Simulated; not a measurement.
The calculation used DFT PBE, scalar-relativistic, plane waves, PAW. All cells share a 420 eV cutoff and Γ-centred k meshes spaced about 0.3 Å⁻¹ or finer (0.25 for metals, 2π included). No spin polarisation.

All energies are static (0 K, no zero-point motion).

Compare these two cells of Li₃GeN, each relaxed at this level.

A. Space group Cm (No. 8), monoclinic, a = 9.304 Å, b = 3.203 Å, c = 4.847 Å, β = 107.2°. Li on its first site has 2 N at 2.00 Å, 1 Li at 2.47 Å and 2 Ge at 2.71 Å; Li on its second site has 2 N at 2.04 Å; Li on its third site has 1 N at 1.88 Å, 2 Li at 2.65 Å and 2 Ge at 2.68 Å; Ge has 1 N at 1.85 Å and 6 Li at 2.68–2.79 Å; N has 1 Ge at 1.85 Å, 1 Li at 1.88 Å and 4 Li at 2.00–2.04 Å.

B. Space group R3m (No. 160), trigonal, a = 3.683 Å, c = 16.209 Å. Li on its first site has 3 N at 2.17 Å, 3 Li at 2.23 Å and 3 Ge at 2.60 Å; Li on its second site has 3 N at 2.14 Å and 3 Li at 2.23 Å; Li on its third site has 1 N at 1.93 Å and 3 Ge at 2.64 Å; Ge has 1 N at 1.92 Å and 6 Li at 2.60–2.64 Å; N has 1 Ge at 1.92 Å, 1 Li at 1.93 Å and 6 Li at 2.14–2.17 Å.

Question: Which would you expect to be lower, and how large is the difference?

Answer: They are level within the accuracy (5 meV/atom apart, with B the lower in these runs). A has space group Cm (No. 8), 13.8 Å³/atom and no gap on its mesh; B has space group R3m (No. 160), 12.7 Å³/atom and no gap. Counting Ge or Li atoms around N (for each partner element, those within 1.25 times its shortest distance or 1.15 times the sum of covalent radii, where it is the nearest in units of that sum or under 1.3), A has N 6 and B has N 8. Both come from trial cells of a structure search, whose lowest cell (Cm, 12.6 Å³/atom) lies 17 meV/atom below the lower of the two.

For metals, differences of a few meV/atom aren't resolved. With atoms moved at random, B (by 17 meV/atom) fell into a lower structure and A came back. Some types were kept out of the candidates beforehand, so the set may lack a known form.

Wall-clock times, where recorded: PBE cell relaxation (3 runs, 5 to 10 atoms), 92 s to 6.8 min each on one thread; PBE phonon run, 11 min on 3 threads. They ran on Intel Xeon 6975P-C (Granite Rapids). Launch command of the longest: `dft run input.yaml --threads 3 --pin off --max-ram 7680MiB --backend cpu --events-out ev --progress --plain --runs-dir out`. This isn't a like-for-like benchmark. The hosts were shared, so the times are rough. The program was a development build.
